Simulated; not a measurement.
These are results of an electronic-structure code, DFT PBE, scalar-relativistic, plane waves, PAW, and for the lanthanide a 4f-in-core norm-conserving potential, not measurements. All cells share a 690 eV cutoff and Γ-centred k meshes spaced at most about 0.3 Å⁻¹ (about 0.25 or finer for metals, 2π included). No spin polarisation in the final relaxations.

Temperature and zero-point effects are left out.

Compare these two cells of Na4TmSb, each relaxed at this level.

A.

```yaml
crystal:
  lattice:
    - [5.62480, 0.00000, 0.00000]
    - [-2.81240, 4.87122, 0.00000]
    - [0.00000, 0.00000, 6.26003]
  atoms:
    - { symbol: Na, position: [0.33333, 0.66667, 0.75243] }
    - { symbol: Na, position: [0.33333, 0.66667, 0.24757] }
    - { symbol: Na, position: [0.66667, 0.33333, 0.75243] }
    - { symbol: Na, position: [0.66667, 0.33333, 0.24757] }
    - { symbol: Tm, position: [0.00000, 0.00000, 0.50000] }
    - { symbol: Sb, position: [0.00000, 0.00000, 0.00000] }
```

B.

```yaml
crystal:
  lattice:
    - [0.00000, 4.42956, 4.42956]
    - [4.42956, 0.00000, 4.42956]
    - [4.42956, 4.42956, 0.00000]
  atoms:
    - { symbol: Na, position: [0.37499, 0.87503, 0.37499] }
    - { symbol: Na, position: [0.37499, 0.37499, 0.37499] }
    - { symbol: Na, position: [0.87503, 0.37499, 0.37499] }
    - { symbol: Na, position: [0.37499, 0.37499, 0.87503] }
    - { symbol: Tm, position: [0.75000, 0.75000, 0.75000] }
    - { symbol: Sb, position: [0.00000, 0.00000, 0.00000] }
```

Question: Which would you expect to be lower, and how large is the difference?

Answer: A is lower, by 266 meV/atom. A has space group P6/mmm (No. 191), 28.6 Å³/atom and no gap on its mesh; B has space group F-43m (No. 216), 29.0 Å³/atom and no gap. Counting Na or Tm atoms around Sb (for each partner element, those within 1.25 times its shortest distance or 1.15 times the sum of covalent radii, where it is the nearest in units of that sum or under 1.3; a plus sign parts groups by distance over the sum of covalent radii), A has Sb 2+12 and B has Sb 16. In A, Na has 5 Na at 3.10–3.25 Å, 3 Sb at 3.60 Å and 3 Tm at 3.61 Å; Tm is surrounded by 2 Sb at 3.13 Å and 12 Na at 3.61 Å; Sb is surrounded by 2 Tm at 3.13 Å and 12 Na at 3.60 Å. In B, Na has 6 Na at 3.13 Å, 3 Sb at 3.67 Å and 3 Tm at 3.67 Å; Tm has 12 Na at 3.67 Å and 4 Sb at 3.84 Å; around Sb lie 12 Na at 3.67 Å and 4 Tm at 3.84 Å. Both come from invented guesses.

Spin–orbit coupling, which can matter for Sb, is left out. Cells relaxed within their symmetry can be saddle points.

The lanthanide is trivalent by construction, without f bands, f moments or other valences.

Of two of the runs behind this (PBE cell relaxation; inputs of 6 atoms), the shorter took 77 s of wall time and the longer 3.9 min, on one thread of Arm Neoverse V1. Launch command: `dft run input.yaml --threads 1 --pin off --max-ram 2560MiB --backend cpu --events-out ev --progress --plain --runs-dir out`. The hosts were shared with other jobs. The program was a development build.
